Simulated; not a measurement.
Space group Cmmm (No. 65). a = 8.661 Å, b = 10.579 Å, c = 3.593 Å, α = 90.00°, β = 90.00°, γ = 90.00°
| atom | site | symmetry | x | y | z |
| --- | --- | --- | --- | --- | --- |
| Mn | 2c | mmm | 0.0000 | 0.5000 | 0.5000 |
| Br | 4h | 2mm | 0.2759 | 0.5000 | 0.5000 |
| Br | 4i | m2m | 0.0000 | 0.3343 | 0.0000 |

Equation of state of this MnBr₄ structure (not necessarily the ground state), with shape and atoms relaxed at each volume where symmetry leaves them free. It has no gap at any of these volumes. All numbers below come from DFT PBE, scalar-relativistic, plane waves, PAW.

Settings: cutoff 420 eV, Γ-centred mesh 6×6×8 on the computed 5-atom cell, Gaussian smearing of 0.10 eV; collinear spin from starting moments 3.3 0.0 0.0 0.0 0.0 μB.

```json
{"V (Å³/atom)": "29.961", "E − E(largest V) (meV/atom)": "1.54", "P (GPa)": "0.28"}
{"V (Å³/atom)": "30.948", "E − E(largest V) (meV/atom)": "0.25", "P (GPa)": "0.15"}
{"V (Å³/atom)": "31.936", "E − E(largest V) (meV/atom)": "-0.42", "P (GPa)": "0.08"}
{"V (Å³/atom)": "32.924", "E − E(largest V) (meV/atom)": "-0.61", "P (GPa)": "0.00"}
{"V (Å³/atom)": "33.911", "E − E(largest V) (meV/atom)": "-0.40", "P (GPa)": "-0.06"}
{"V (Å³/atom)": "34.899", "E − E(largest V) (meV/atom)": "0.00", "P (GPa)": "-0.09"}
```

Problem. Fit a third-order Birch–Murnaghan equation, E = E0 + (9V0B0/16)·[(x − 1)³B0' + (x − 1)²(6 − 4x)] with x = (V0/V)^(2/3), to E(V).

Solution. V0 = 32.88 Å³/atom, B0 = 2 GPa, B0' = 9.7. B0' is unusual or poorly fixed by this range.

Moments started parallel, and an antiferromagnetic order may lie lower. The cell holds layers, chains or molecules and no dispersion correction was added, so their binding is poorly described.

The slope of the tabulated pressures gives B = 2 GPa at V0, so the fit is only rough here.

The cell was found from a structure generator's guess, not taken from experiment.

Run times: of two of the runs behind this (PBE cell relaxation; inputs of 5 atoms), the shorter needed 56 s of wall time and the longer 2.8 min, on 1 to 4 threads of Arm Neoverse N1. Launch command of the longer: `dft run input.yaml --threads 4 --pin off --max-ram 10240MiB --backend cpu --events-out ev --progress --plain --runs-dir out`. The hosts were shared, so the times are rough. The program was a development build.
